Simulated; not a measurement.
# AgI (rocksalt type): maximally localised Wannier functions, part 2 of 3

Aim: build maximally localised Wannier functions for AgI (rocksalt type) from several sets of trial orbitals, and check spreads and centres, and how well the models interpolate the bands. The runs, in order: PBE, anion s p, 6×6×6; PBE, anion s p, 4×4×4; PBE, anion p, 6×6×6; PBE, all s p, disentangled, 6×6×6; PBE, metal d and anion p, 6×6×6; PBE, metal d, 6×6×6; r2SCAN, anion s p, 6×6×6; r2SCAN, metal d and anion p, 6×6×6; HSE06, anion s p, 6×6×6 (level, trial orbitals, Wannier mesh).

Plane waves, PAW; no spin-orbit coupling unless a run is so named.

## Step 5: PBE, all s p, disentangled, 6×6×6

input.yaml reads:

```yaml
crystal:
  lattice:
    - [0.0, 3.0625534907, 3.0625534907]
    - [3.0625534907, 0.0, 3.0625534907]
    - [3.0625534907, 3.0625534907, 0.0]
  atoms:
    - { symbol: Ag, position: [0.0, 0.0, 0.0] }
    - { symbol: I, position: [0.5, 0.5, 0.5] }
kpoints:
  mp_grid: { grid: [6, 6, 6] }
  band_path:
    path:
      - [[0.0, 0.0, 0.0], [0.5, -5.411454912237e-17, 0.5], [0.625, 0.25, 0.625]]
      - [[0.375, 0.375, 0.75], [0.0, 0.0, 0.0], [0.5, 0.5, 0.5], [0.5, 0.25, 0.75], [0.5, -5.411454912237e-17, 0.5]]
    npoints: 10
hamiltonian:
  xc: pbe
scf:
  occupations: { method: fixed }
  n_extra_bands: 8
output:
  forces: false
  stress: false
  eigenvalues: true
  wannier:
    kmesh: [6, 6, 6]
    projections:
      - { species: I, l: s, shell: 5 }
      - { species: I, l: p, shell: 5 }
      - { species: Ag, l: s, shell: 5 }
      - { species: Ag, l: p, shell: 5 }
    minimise: true
    write_hr: true
    conv_tol: 1.0e-08
    max_iter: 3000
    disentanglement: { window: [-16.82, 25.86], frozen_window: [6.68, 11.36] }
```

Started as:

```console
$ dft run input.yaml --threads 4 --pin off --max-ram 3686MiB --backend cpu --events-out ev --progress --plain --runs-dir out
```

The program printed:

```text
Warning: RAYON_NUM_THREADS=4 ignored (pool sized by the plan → 4); use --threads N
Ag: the file doesn't list 5p, so it is added from the neutral free atom; the dataset's partial waves leave at most 1.1e-2 of an orbital's norm unspanned inside its sphere
scf.n_extra_bands = 8 over 18 filled bands (N_el = 36.0): the run solves 26 bands
Engine: dft, aarch64-unknown-linux-gnu
Pseudopotentials: kind: paw
Pseudopotential: Ag, paw, valence charge 19, recommended cutoff 420 eV (normal), Ag.paw
Pseudopotential: I, paw, valence charge 17, recommended cutoff 420 eV (normal), I.paw
Functional definition: PBE
  parameter kappa = 0.804
  parameter beta = 0.06672455060314922
  exchange = pbe_x(kappa = kappa, mu = beta*pi^2/3)
  correlation = pbe_c(beta = beta)
Crystal: 2 atoms, lattice volume = 57.449 Å³
Basis set: ecut = 420 eV, 1139 PW (Γ)
Bands: 26, of which v1, the nominal top of the filled ones, is band 18 counted from 1 (17 counted from 0)
Symmetry: 48 space group operations
Space group: Fm-3m (ITA 225), of the structure as read, at distance tolerance 3.9e-5 Å
k-points: 16 of 216
Non-local potential: Ag, projectors of the file, l = 0: 3, l = 1: 2, l = 2: 2, l = 3: 1
Non-local potential: I, projectors of the file, l = 0: 2, l = 1: 2, l = 2: 2, l = 3: 2
PAW form: soft (Blöchl's): semilocal exchange-correlation on the pseudo side does not see the compensation charge
PAW one-centre angular grid: Ag, 590 points (default); XC on 64 Gauss nodes
PAW one-centre angular grid: I, 590 points (default); XC on 64 Gauss nodes
Initial density: superposition of atomic densities (neutral atoms: chi_scale 0, normalization atom), corrected by the library's trained network
Initial wavefunctions: pseudopotential atomic-orbital guess
Functional: x = pbe(κ = 0.804, μ = 0.2195149727645171), c = pbe(β = 0.06672455060314922)
SCF iter   1: F=—  HF=-15103.815269 eV  |F-HF|=—  |Δ(HF+E_count)|=         —  Δρ=7.20e-4  dr2=4.90e-4  ethr=1.77e-3  ⟨swp⟩=5.1  Hψ=1571  notcnv=0  defer=91
preconditioner: auto → none  [insulator: Δε(μ)=0.666 eV  Ē_g=12.506 eV  n_scr=14 (ndim 8)  ℏωp=20.8 eV  f_vac=0.051  ε∞_Penn≈3.8]
SCF iter   2: F=—  HF=-15103.814790 eV  |F-HF|=—  |Δ(HF+E_count)|=   4.79e-4  Δρ=3.13e-4  dr2=4.56e-5  ethr=1.36e-6  ⟨swp⟩=3.3  Hψ=885  notcnv=0  defer=93
SCF iter   3: F=—  HF=-15103.814835 eV  |F-HF|=—  |Δ(HF+E_count)|=   4.50e-5  Δρ=1.81e-4  dr2=1.40e-5  ethr=1.27e-7  ⟨swp⟩=2.0  Hψ=647  notcnv=0  defer=93
SCF iter   4: F=—  HF=-15103.814840 eV  |F-HF|=—  |Δ(HF+E_count)|=   5.56e-6  Δρ=6.65e-5  dr2=1.10e-6  ethr=3.90e-8  ⟨swp⟩=2.1  Hψ=508  notcnv=0  defer=93
iter 5 did not close the SCF: its close was put off for the readings that it lacked (scf_convergence_deferred on its scf_iter line)
SCF iter   5: F=-15103.814847 eV  HF=-15103.814847 eV  |F-HF|=7.99e-8  |Δ(HF+E_count)|=   6.44e-6  Δρ=6.84e-6  dr2=1.61e-8  ethr=3.06e-9  ⟨swp⟩=2.0  Hψ=513  notcnv=0  defer=95
SCF iter   6: F=-15103.814847 eV  HF=-15103.814847 eV  |F-HF|=1.27e-9  |Δ(HF+E_count)|=   9.27e-8  Δρ=1.16e-6  dr2=3.42e-10  ethr=4.48e-11  ⟨swp⟩=7.8  Hψ=2276  notcnv=0
SCF 1 converged in 6 iterations: F = -15103.814847 eV  dr2 = 3.42e-10
NSCF: frozen V_eff on 62 k-points
NSCF: frozen V_eff on 19 k-points
the Wannier pass solved 19 of the 216 points of its mesh, and has the states at the others by symmetry: states obtained by the crystal's operations at points that were solved too leave a residual of 3.14e-13 eV (read by the count's bands and the next), within 4.17e-6 eV
NSCF: frozen V_eff on 19 k-points
the Wannier pass solved 19 of the 216 points of its mesh, and has the states at the others by symmetry: states obtained by the crystal's operations at points that were solved too leave a residual of 4.15e-13 eV (read by the count's bands and the next), within 4.17e-6 eV
NSCF: frozen V_eff on 19 k-points
the Wannier pass solved 19 of the 216 points of its mesh, and has the states at the others by symmetry: states obtained by the crystal's operations at points that were solved too leave a residual of 3.86e-13 eV (read by the count's bands and the next), within 4.17e-6 eV
SCF converged after 6 iterations
Free energy (F): -15103.814847 eV
Harris-Foulkes:  -15103.814847 eV  (|F-HF|=1.27e-9)
Internal energy: -15103.814847 eV  (E = F + TS)
E sigma→0 (E₀):  -15103.814847 eV
Fermi energy:    9.178660 eV
--- Per-component energies (eV) ---
  E_band       = -692.617899
  E_kinetic    = 716.720771
  E_local      = -4691.732017  (includes V_loc(G=0)·N_el)
  E_nonlocal   = -7.774237
  E_hartree    = 2241.849614
  E_xc         = -311.329307
  E_vxc        = -361.304598  (∫ρ·V_xc dr)
  E_paw        = -8721.002495  (= ΣΔE_a)
  E_vpaw       = -832.228134  (= ΣTr[D̂ρ^β])
  E_aug_tail   = 0.000377  (compensation charges beyond the density's cutoff)
  E_ewald      = -4330.547553
  E_smearing   = -0.000000  (= −TS)
  E_closure    = 0.000000  (closes the sum)
  Σ components = -15103.814847   (vs F -15103.814847, Δ=0.00e0)
--- Band table (eV; the first three rows and the last of 16) ---
  k-point 0: bands = ["-81.3613", "-44.8821", "-44.8821", "-44.8821", "-35.5577", "-35.5577", "-35.5568", "-35.5568", "-35.5568", "-3.7294", "5.9823", "5.9823", "6.0279", "6.0279", "6.0279", "7.8486", "7.8486", "7.8486", "10.1848", "17.3773", "17.3773", "17.3773", "18.4331", "18.5835", "18.5835", "18.5835"]
  k-point 1: bands = ["-81.3613", "-44.8822", "-44.8821", "-44.8821", "-35.5577", "-35.5577", "-35.5568", "-35.5568", "-35.5568", "-3.5986", "5.6898", "5.6898", "5.7766", "6.0749", "6.0749", "6.8913", "8.2403", "8.2403", "11.4871", "15.8658", "16.6309", "16.6309", "18.1985", "18.1985", "18.1986", "20.6427"]
  k-point 2: bands = ["-81.3613", "-44.8825", "-44.8822", "-44.8822", "-35.5576", "-35.5576", "-35.5567", "-35.5566", "-35.5566", "-3.3088", "4.7182", "5.2729", "5.2729", "6.1807", "6.1807", "6.5608", "8.8787", "8.8787", "12.5875", "15.0422", "15.1517", "15.1517", "18.4909", "19.3679", "19.3679", "24.0301"]
  k-point 15: bands = ["-81.3613", "-44.8825", "-44.8824", "-44.8823", "-35.5578", "-35.5574", "-35.5568", "-35.5564", "-35.5563", "-3.0631", "5.2923", "5.3056", "5.6030", "6.3171", "6.3960", "6.4866", "6.7308", "7.2015", "11.4429", "15.4200", "16.2229", "17.1622", "19.7661", "21.1157", "22.4134", "23.2392"]
Wannier search: line search 1 of at most 3000: gauge-dependent spread (as the search counts it) 9.6954072 Å², largest recent change 3.4e0 Å² and fall left 4.8e-2 Å² against conv_tol 1.0e-8 Å², 0 stops escaped
WARN: <dir> by an estimate from the overlaps, the levels of the selected subspace lie 0.023 eV from the frozen bands on average, midway between mesh points. Up to 0.02 eV counts as a good interpolation. More projections, another frozen window or a finer output.wannier.kmesh can bring them closer
```

It took 6.5 s on 4 threads of Arm Neoverse V1, shared host; peak memory 0.55 GiB.

wannier.win, as written (k points left out):

```
! dft wannier90 interface
! projections by site (counted from 0) and shell: 1 5S, 1 5P, 0 5S, 0 5P
! states of the run's bands (counted from 1): 1-31
num_bands = 31
num_wann  = 8
num_iter  = 2000
conv_tol = 1e-8
conv_window = 5
dis_win_min = -16.82
dis_win_max = 25.86
dis_froz_min = 6.68
dis_froz_max = 11.36
dis_num_iter = 10000
guiding_centres = true
write_hr = true

begin unit_cell_cart
Ang
  0.0  3.0625534907  3.0625534907
  3.0625534907  0.0  3.0625534907
  3.0625534907  3.0625534907  0.0
end unit_cell_cart

begin atoms_frac
Ag  0.0  0.0  0.0
I  0.5  0.5  0.5
end atoms_frac

mp_grid = 6 6 6
```

The windows are typed on the program's own energy scale, on which the last band filled by count tops at 9.18 eV.

The head of wannier.spreads.toml:

```toml
omega_i_ang2 = 24.79484919273287
omega_d_ang2 = 0.12678530068631735
omega_od_ang2 = 5.663015695901152
omega_total_ang2 = 30.58465018932034
least_projectability = 0.350658334644474
b_vectors_match_mmn = true
n_iter = 59
converged = true
rejected_fitted_steps = 1
dis_converged = true
dis_n_iter = 190
dis_n_moved = 0
dis_level_miss = 0.023028573043113825
```

The functions (centres in Å, on-site energies from the top of the filled bands):

```csv
n,x,y,z,spread (Å²),on-site (eV),nearest atoms,distance (Å)
1,3.464,2.661,2.661,4.451,-1.906,I2,0.69
2,3.199,2.926,3.737,4.407,-1.902,I2,0.70
3,2.388,2.926,2.926,4.407,-1.902,I2,0.70
4,3.199,3.737,2.926,4.407,-1.902,I2,0.70
5,-0.459,-0.458,-0.458,3.227,4.417,Ag1,0.79
6,0.458,0.459,-0.458,3.227,4.417,Ag1,0.79
7,0.458,-0.458,0.459,3.227,4.417,Ag1,0.79
8,-0.458,0.458,0.458,3.230,4.457,Ag1,0.79
```

The largest hoppings ⟨m, 0|H|n, R⟩, one of each Hermitian pair (signs follow the phases of the functions):

```csv
m,n,R,distance (Å),t (eV)
2,3,0 0 0,1.15,2.172
2,4,0 0 0,1.15,-2.172
3,4,0 0 0,1.15,2.172
1,2,0 0 0,1.14,-2.162
1,4,0 0 0,1.14,-2.162
1,3,0 0 0,1.14,2.162
4,7,1 0 1,2.05,-2.097
2,6,1 1 0,2.05,2.097
3,7,1 0 0,2.05,2.097
2,5,1 1 0,2.05,-2.097
4,5,1 0 1,2.05,-2.097
3,6,1 0 0,2.05,-2.097
1,5,0 1 1,2.20,-1.791
1,6,0 1 0,2.20,1.790
```

Interpolated bands at the corners of the path, eV from the top of the filled bands:

```csv
point,e1,e2,e3,e4,e5,e6,e7,e8
Γ,-12.91,-1.33,-1.33,-1.33,1.01,9.40,9.40,9.40
X,-4.34,-3.96,-2.41,-2.41,0.68,9.96,9.96,10.18
U,-7.77,-2.83,-2.33,-1.26,2.12,7.74,7.95,9.19
K,-7.77,-2.83,-2.33,-1.26,2.11,7.74,7.95,9.19
Γ,-12.91,-1.33,-1.33,-1.33,1.01,9.40,9.40,9.40
L,-12.26,-2.80,0.00,0.00,4.06,5.56,5.63,5.63
W,-6.17,-2.59,-2.53,-1.87,2.98,5.95,9.42,9.45
X,-4.34,-3.96,-2.41,-2.41,0.68,9.96,9.96,10.18
```

Along the path each interpolated band stays within 3.90, 0.28, 0.08, 0.07, 0.71, 0.77, 1.85, 1.81 eV of the nearest computed level, from the lowest band up; bands outside the frozen window needn't match, and between the mesh's points a coarse mesh lets the others stray too.

Misses of an eV or more mean that the model does not follow those bands.

## Step 6: PBE, metal d and anion p, 6×6×6

Edit input.yaml of step 5 so:

```diff
@@ -19,3 +19,3 @@
   occupations: { method: fixed }
-  n_extra_bands: 8
+  n_extra_bands: 6
 output:
@@ -26,7 +26,3 @@
     kmesh: [6, 6, 6]
-    projections:
-      - { species: I, l: s, shell: 5 }
-      - { species: I, l: p, shell: 5 }
-      - { species: Ag, l: s, shell: 5 }
-      - { species: Ag, l: p, shell: 5 }
+    projections: [{ species: Ag, l: d, shell: 4 }, { species: I, l: p, shell: 5 }]
     minimise: true
@@ -35,2 +31,5 @@
     max_iter: 3000
-    disentanglement: { window: [-16.82, 25.86], frozen_window: [6.68, 11.36] }
+  write_density: true
+  write_potential: true
+  elf: true
+  volumetric_format: npy
```

Started as:

```console
$ dft run input.yaml --threads 4 --pin off --max-ram 3686MiB --backend cpu --events-out ev --progress --plain --runs-dir out
```

The program printed:

```text
Warning: RAYON_NUM_THREADS=4 ignored (pool sized by the plan → 4); use --threads N
scf.n_extra_bands = 6 over 18 filled bands (N_el = 36.0): the run solves 24 bands
[... 9 set-up lines as earlier in the session ...]
Crystal: 2 atoms, lattice volume = 57.449 Å³
Basis set: ecut = 420 eV, 1139 PW (Γ)
Bands: 24, of which v1, the nominal top of the filled ones, is band 18 counted from 1 (17 counted from 0)
[... 2 set-up lines as earlier in the session ...]
k-points: 16 of 216
[... 8 set-up lines as earlier in the session ...]
SCF iter   1: F=—  HF=-15103.815238 eV  |F-HF|=—  |Δ(HF+E_count)|=         —  Δρ=7.18e-4  dr2=4.89e-4  ethr=1.77e-3  ⟨swp⟩=4.9  Hψ=1466  notcnv=0  defer=59
preconditioner: auto → none  [insulator: Δε(μ)=0.666 eV  Ē_g=11.140 eV  n_scr=14 (ndim 8)  ℏωp=20.8 eV  f_vac=0.051  ε∞_Penn≈4.5]
SCF iter   2: F=—  HF=-15103.814806 eV  |F-HF|=—  |Δ(HF+E_count)|=   4.33e-4  Δρ=3.25e-4  dr2=5.02e-5  ethr=1.36e-6  ⟨swp⟩=3.1  Hψ=857  notcnv=0  defer=61
SCF iter   3: F=—  HF=-15103.814835 eV  |F-HF|=—  |Δ(HF+E_count)|=   2.91e-5  Δρ=1.86e-4  dr2=1.50e-5  ethr=1.39e-7  ⟨swp⟩=2.0  Hψ=647  notcnv=0  defer=61
SCF iter   4: F=—  HF=-15103.814840 eV  |F-HF|=—  |Δ(HF+E_count)|=   5.40e-6  Δρ=6.70e-5  dr2=1.09e-6  ethr=4.16e-8  ⟨swp⟩=2.1  Hψ=498  notcnv=0  defer=61
iter 5 did not close the SCF: its close was put off for the readings that it lacked (scf_convergence_deferred on its scf_iter line)
SCF iter   5: F=-15103.814847 eV  HF=-15103.814847 eV  |F-HF|=6.94e-8  |Δ(HF+E_count)|=   6.53e-6  Δρ=6.58e-6  dr2=1.60e-8  ethr=3.04e-9  ⟨swp⟩=2.0  Hψ=503  notcnv=0  defer=61
SCF iter   6: F=-15103.814847 eV  HF=-15103.814847 eV  |F-HF|=1.32e-9  |Δ(HF+E_count)|=   8.16e-8  Δρ=1.23e-6  dr2=3.73e-10  ethr=4.45e-11  ⟨swp⟩=7.6  Hψ=2008  notcnv=0
SCF 1 converged in 6 iterations: F = -15103.814847 eV  dr2 = 3.73e-10
NSCF: frozen V_eff on 62 k-points
NSCF: frozen V_eff on 19 k-points
the Wannier pass solved 19 of the 216 points of its mesh, and has the states at the others by symmetry: states obtained by the crystal's operations at points that were solved too leave a residual of 3.68e-13 eV (read by the count's bands and the next), within 4.17e-6 eV
SCF converged after 6 iterations
Free energy (F): -15103.814847 eV
Harris-Foulkes:  -15103.814847 eV  (|F-HF|=1.32e-9)
Internal energy: -15103.814847 eV  (E = F + TS)
E sigma→0 (E₀):  -15103.814847 eV
Fermi energy:    9.178660 eV
--- Per-component energies (eV) ---
  E_band       = -692.617870
  E_kinetic    = 716.720769
  E_local      = -4691.731972  (includes V_loc(G=0)·N_el)
  E_nonlocal   = -7.774247
  E_hartree    = 2241.849576
  E_xc         = -311.329308
  E_vxc        = -361.304599  (∫ρ·V_xc dr)
  E_paw        = -8721.002488  (= ΣΔE_a)
  E_vpaw       = -832.228144  (= ΣTr[D̂ρ^β])
  E_aug_tail   = 0.000377  (compensation charges beyond the density's cutoff)
  E_ewald      = -4330.547553
  E_smearing   = -0.000000  (= −TS)
  E_closure    = 0.000000  (closes the sum)
  Σ components = -15103.814847   (vs F -15103.814847, Δ=0.00e0)
--- Band table (eV; the first three rows and the last of 16) ---
  k-point 0: bands = ["-81.3613", "-44.8821", "-44.8821", "-44.8821", "-35.5577", "-35.5577", "-35.5568", "-35.5568", "-35.5568", "-3.7294", "5.9823", "5.9823", "6.0279", "6.0279", "6.0279", "7.8486", "7.8486", "7.8486", "10.1848", "17.3773", "17.3773", "17.3773", "18.4331", "18.5835"]
  k-point 1: bands = ["-81.3613", "-44.8822", "-44.8821", "-44.8821", "-35.5577", "-35.5577", "-35.5568", "-35.5568", "-35.5568", "-3.5986", "5.6898", "5.6898", "5.7766", "6.0749", "6.0749", "6.8913", "8.2403", "8.2403", "11.4871", "15.8658", "16.6309", "16.6309", "18.1985", "18.1985"]
  k-point 2: bands = ["-81.3613", "-44.8825", "-44.8822", "-44.8822", "-35.5576", "-35.5576", "-35.5567", "-35.5566", "-35.5566", "-3.3088", "4.7182", "5.2729", "5.2729", "6.1807", "6.1807", "6.5608", "8.8787", "8.8787", "12.5875", "15.0422", "15.1517", "15.1517", "18.4909", "19.3679"]
  k-point 15: bands = ["-81.3613", "-44.8825", "-44.8824", "-44.8823", "-35.5578", "-35.5574", "-35.5568", "-35.5564", "-35.5563", "-3.0631", "5.2923", "5.3056", "5.6030", "6.3171", "6.3960", "6.4866", "6.7308", "7.2015", "11.4429", "15.4200", "16.2229", "17.1622", "19.7661", "21.1157"]
Wannier search: line search 1 of at most 3000: gauge-dependent spread (as the search counts it) 0.4516020 Å², largest recent change 1.1e-2 Å² and fall left 4.9e-6 Å² against conv_tol 1.0e-8 Å², 0 stops escaped
```

Wall time 1.9 s (4 threads of Arm Neoverse V1, shared host); peak memory 0.42 GiB.

wannier.win, as written (k points left out):

```
! dft wannier90 interface
! projections by site (counted from 0) and shell: 0 4D, 1 5P
! states of the run's bands (counted from 1): 11-18
! their least projectability: 0.8452
num_bands = 8
num_wann  = 8
num_iter  = 2000
conv_tol = 1e-8
conv_window = 5
guiding_centres = true
write_hr = true

begin unit_cell_cart
Ang
  0.0  3.0625534907  3.0625534907
  3.0625534907  0.0  3.0625534907
  3.0625534907  3.0625534907  0.0
end unit_cell_cart

begin atoms_frac
Ag  0.0  0.0  0.0
I  0.5  0.5  0.5
end atoms_frac

mp_grid = 6 6 6
```

wannier.win names the bands that the functions span: 11-18 (counted from 1; 18 are filled).

The head of wannier.spreads.toml:

```toml
omega_i_ang2 = 11.61385978830333
omega_d_ang2 = 0.0000000000000000000004440850820199621
omega_od_ang2 = 0.39489379094493116
omega_total_ang2 = 12.00875357924826
least_projectability = 0.8451780907821324
b_vectors_match_mmn = true
n_iter = 42
converged = true
rejected_fitted_steps = 0
```

The functions (centres in Å, on-site energies from the top of the filled bands):

```csv
n,x,y,z,spread (Å²),on-site (eV),nearest atoms,distance (Å)
1,0.000,0.000,0.000,0.829,-2.965,Ag1,0.00
2,0.000,0.000,0.000,0.755,-3.010,Ag1,0.00
3,0.000,0.000,0.000,0.833,-2.963,Ag1,0.00
4,0.000,0.000,0.000,0.835,-2.962,Ag1,0.00
5,0.000,0.000,0.000,0.814,-2.974,Ag1,0.00
6,3.063,3.063,3.063,2.647,-2.622,I2,0.00
7,3.063,3.063,3.063,2.647,-2.622,I2,0.00
8,3.063,3.063,3.063,2.647,-2.622,I2,0.00
```

The largest hoppings ⟨m, 0|H|n, R⟩, one of each Hermitian pair (signs follow the phases of the functions):

```csv
m,n,R,distance (Å),t (eV)
8,8,1 -1 0,4.33,0.409
6,6,0 1 -1,4.33,0.409
7,7,0 1 0,4.33,0.409
7,3,1 0 0,3.06,0.370
7,3,0 1 1,3.06,-0.370
7,1,0 0 1,3.06,0.369
7,1,1 1 0,3.06,-0.369
8,4,1 0 1,3.06,0.316
8,4,0 1 0,3.06,-0.316
8,1,1 0 1,3.06,0.312
8,1,0 1 0,3.06,-0.312
6,3,1 0 1,3.06,-0.305
6,3,0 1 0,3.06,0.305
6,4,0 1 0,3.06,0.303
```

Interpolated bands at the corners of the path, eV from the top of the filled bands:

```csv
point,e1,e2,e3,e4,e5,e6,e7,e8
Γ,-3.20,-3.20,-3.15,-3.15,-3.15,-1.33,-1.33,-1.33
X,-3.97,-3.34,-3.08,-2.86,-2.86,-2.69,-2.41,-2.41
U,-4.02,-3.87,-3.74,-2.99,-2.90,-2.61,-2.37,-1.28
K,-4.02,-3.87,-3.74,-2.99,-2.90,-2.61,-2.37,-1.28
Γ,-3.20,-3.20,-3.15,-3.15,-3.15,-1.33,-1.33,-1.33
L,-5.01,-4.07,-4.07,-2.94,-2.94,-2.61,0.00,0.00
W,-4.06,-3.75,-3.75,-2.86,-2.79,-2.55,-2.55,-1.97
X,-3.97,-3.34,-3.08,-2.86,-2.86,-2.69,-2.41,-2.41
```

Along the path each interpolated band stays within 0.01, 0.01, 0.01, 0.00, 0.01, 0.05, 0.02, 0.04 eV of the nearest computed level, from the lowest band up.

[end of part 2 of 3]
